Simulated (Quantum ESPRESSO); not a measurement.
Crystal: ZnAs.

```
Zn As
1.0
     1.67002   -2.39499    0.00000
     1.67002    2.39499    0.00000
     0.00000    0.00000    4.64923
Zn As
1 1
Direct
  0.50000 0.50000 0.50000
  0.00000 0.00000 0.00000
```

The cell was built by a generator and needn't be a form met in nature.

- Program: Quantum ESPRESSO 7.5
- Task: relaxation of cell and atoms
- Functional: B86bPBE
- Potentials or basis: SSSP 1.3 efficiency PBE
- Cutoff: 748 eV
- Density cutoff: 5987 eV
- k mesh: 6 × 6 × 3
- Occupations: cold, width 0.2 eV
- Spin: no spin polarisation

At the start: pressure -1.5 GPa; volume 18.60 Å³/atom.

Question: How do energy, volume and symmetry change on relaxing?

Answer: Over 26 steps the energy falls by 25.3 meV/atom and the volume is 18.24 Å³/atom (-1.9 %); space group Cmmm (No. 65, to 0.05 Å).

The path:
```tsv
step	energy change (eV)	largest force (eV/Å)	pressure (GPa)	volume (Å³)
1	0.0000	0.0000	-1.47	37.19
2	-0.0057	0.0000	-1.31	37.10
3	-0.0165	0.0000	-1.00	36.92
4	-0.0304	0.0000	-0.58	36.68
5	-0.0428	0.0000	-0.10	36.42
6	-0.0491	0.0000	0.47	36.17
7	-0.0472	0.0000	0.94	36.04
8	-0.0474	0.0000	0.91	36.06
9	-0.0477	0.0000	0.85	36.08
10	-0.0482	0.0000	0.76	36.13
11	-0.0488	0.0000	0.64	36.18
12	-0.0493	0.0000	0.50	36.24
13	-0.0498	0.0000	0.34	36.31
14	-0.0503	0.0000	0.18	36.38
15	-0.0505	0.0000	-0.01	36.46
16	-0.0507	0.0000	-0.18	36.55
17	-0.0507	0.0000	-0.18	36.54
18	-0.0507	0.0000	-0.18	36.54
19	-0.0507	0.0000	-0.17	36.54
20	-0.0507	0.0000	-0.17	36.54
21	-0.0507	0.0000	-0.16	36.53
22	-0.0507	0.0000	-0.15	36.52
23	-0.0507	0.0000	-0.14	36.52
24	-0.0507	0.0000	-0.12	36.51
25	-0.0507	0.0000	-0.10	36.50
26	-0.0507	0.0000	-0.08	36.49
```

Final structure:
```cif
data_structure
_symmetry_space_group_name_H-M 'P 1'
_symmetry_Int_Tables_number 1
_cell_length_a 2.9708
_cell_length_b 2.9708
_cell_length_c 4.4177
_cell_angle_alpha 90.000
_cell_angle_beta 90.000
_cell_angle_gamma 110.639
_cell_volume 36.49
loop_
_atom_site_label
_atom_site_type_symbol
_atom_site_fract_x
_atom_site_fract_y
_atom_site_fract_z
_atom_site_occupancy
Zn1 Zn 0.50000 0.50000 0.50000 1
As1 As 0.00000 0.00000 0.00000 1
```

Caveat: the k mesh is coarse (spacing up to 0.45 Å⁻¹), so the values aren't converged; the potentials were made for another functional, which shifts forces and pressure.

Run time: the B86bPBE cell relaxation behind this (2 atoms in its input) took 4.2 min (wall time) on one thread of Intel Xeon 6975P-C (Granite Rapids). The host was shared with other jobs, which can slow a run.
